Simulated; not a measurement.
The elements of this relaxed trial crystal are hidden behind letters.

```
lattice vectors (Å)
  -2.8759    2.8759    5.8885
   2.8759   -2.8759    5.8885
   2.8759    2.8759   -5.8885
fractional positions
X 0.7500 0.2500 0.5000
X 0.2500 0.7500 0.5000
Z 0.5000 0.5000 0.0000
Q 0.2773 0.2773 0.3345
Q 0.0572 0.7227 0.0000
Q 0.9428 0.9428 0.6655
Q 0.7227 0.0572 0.0000
```

Theory: DFT PBE, scalar-relativistic, plane waves, PAW. Plane waves to 420 eV, an 8×8×8 mesh through Γ for the 7-atom cell and 0.10 eV Gaussian smearing; no spin polarisation.

```
Space group                              : I-42m (No. 121)
Conventional cell                        : a = 5.752 Å, c = 11.777 Å
Volume per atom                          : 27.83 Å³
Density                                  : 5.67 g/cm³
Energy over the elements                 : +0.06 eV/atom
Gap on the 8×8×8 mesh of the 7-atom cell : 0 eV (a metal)
```

Energies are uncorrected and count from the elements' standard states at the same level.

Problem. X is a p-block element of period 5, Z is a p-block element of period 5 and Q is a p-block element of period 4. Which elements are they?

Solution. X = Sn, Z = Te, Q = As, so the formula is Sn2TeAs4. Density times volume gives a mean mass of 5.67 × 27.83/1.6605 = 95.0 u per atom, and this set has 95.0 u. Around Sn lie 4 As at 2.70 Å; Te has 4 As at 3.00 Å; As is surrounded by 2 Sn at 2.70 Å, 1 As at 2.72 Å, 1 Te at 3.00 Å and 2 As at 3.23 Å. Other sets within the hints have nearly the same mass, so mass alone doesn't settle it; this one was computed.

Spin–orbit coupling, which can matter for Te, is left out. A later test with randomly moved atoms led to a structure 21 meV/atom lower, so this end is a saddle point or a shallow minimum. Another cell of the same search, in Fmm2, lies 21 meV/atom lower, so this cell isn't the stable form at this level.

Cost: 3 of the runs behind this (PBE cell relaxation; inputs of 7 atoms) took 1.8 to 4 min of wall time each, on one thread of Intel Xeon Platinum 8488C (Sapphire Rapids). Launch command: `dft run input.yaml --threads 1 --pin off --max-ram 2560MiB --backend cpu --events-out ev --progress --plain --runs-dir out`. The hosts were shared, and the program was a development build.
